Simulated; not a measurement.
Eigenvalues along a path: TePb (checkerboard layer)

```
CELL_PARAMETERS angstrom
4.94257 0.00000 0.00000
0.00000 4.94257 0.00000
0.00000 0.00000 16.00000
ATOMIC_POSITIONS crystal
Pb 0.00000 0.00000 0.50000
Te 0.50000 0.50000 0.50000
```

The layer was relaxed from a prototype, whose stability wasn't tested.

Level of theory: DFT with PBE, scalar-relativistic, in the program; a Γ-centred 7×7×1 k mesh, Fermi–Dirac smearing of 0.03 eV, no spin polarisation. LAPW: all electrons, basis error target 1 meV/atom.

This run: both vectors of the relaxed plane scaled by 1.1.

Spin–orbit coupling is left out, which matters for the heavy atoms.

Path points, in fractions of the reciprocal vectors: Γ (0.000, 0.000, 0.000), X (0.000, 0.500, 0.000), M (0.500, 0.500, 0.000). Levels in eV from the valence-band top; bands 21 to 34, counted from the lowest band of the run. The gap is 0.80 eV.

```
# k(1/Å) point b21 b22 b23 b24 b25 b26 b27 b28 b29 b30 b31 b32 b33 b34
0.000 Γ -17.26 -17.21 -17.21 -17.08 -17.07 -9.85 -7.00 -1.14 -1.14 -1.00 1.95 3.91 3.91 3.96
0.159 - -17.26 -17.21 -17.21 -17.08 -17.07 -9.79 -7.13 -1.04 -1.03 -0.93 1.82 3.37 3.52 4.11
0.318 - -17.26 -17.21 -17.21 -17.07 -17.07 -9.62 -7.46 -0.77 -0.74 -0.72 1.48 2.45 2.69 4.40
0.477 - -17.26 -17.21 -17.21 -17.07 -17.07 -9.39 -7.83 -0.43 -0.38 -0.31 1.04 1.58 1.88 4.87
0.636 X -17.26 -17.21 -17.21 -17.07 -17.07 -9.27 -8.02 -0.24 -0.13 0.00 0.80 1.12 1.49 5.52
0.795 - -17.26 -17.21 -17.21 -17.07 -17.07 -9.24 -7.98 -0.79 -0.65 -0.21 0.85 1.93 2.26 5.61
0.953 - -17.26 -17.21 -17.21 -17.07 -17.07 -9.17 -7.89 -1.61 -1.53 -0.15 0.98 3.20 3.46 5.80
1.112 - -17.26 -17.21 -17.21 -17.08 -17.07 -9.11 -7.79 -2.16 -2.13 -0.07 1.13 4.32 4.44 5.44
1.271 M -17.25 -17.21 -17.21 -17.08 -17.07 -9.08 -7.75 -2.35 -2.35 -0.04 1.19 4.82 4.82 5.29
1.496 - -17.26 -17.21 -17.21 -17.08 -17.07 -9.15 -7.79 -2.21 -1.71 -0.13 1.12 3.55 4.62 5.47
1.721 - -17.26 -17.21 -17.21 -17.07 -17.07 -9.43 -7.63 -1.83 -0.49 -0.24 1.30 1.68 4.23 4.76
1.945 - -17.26 -17.21 -17.21 -17.07 -17.07 -9.73 -7.23 -1.36 -0.86 -0.54 1.72 2.48 3.95 4.19
2.170 Γ -17.26 -17.21 -17.21 -17.08 -17.07 -9.85 -7.00 -1.14 -1.14 -1.00 1.95 3.91 3.91 3.96
```

Run time: the run behind this (2 atoms in its input) took 38 s on 2 threads of Intel Xeon at 2.7 GHz, with a peak memory of 0.4 GiB. The command was `dft run input.yaml --threads 2 --pin off --max-ram 4096MiB --backend cpu --events-out ev --progress --plain --runs-dir out`. The host was shared with other jobs. The program was a development build.
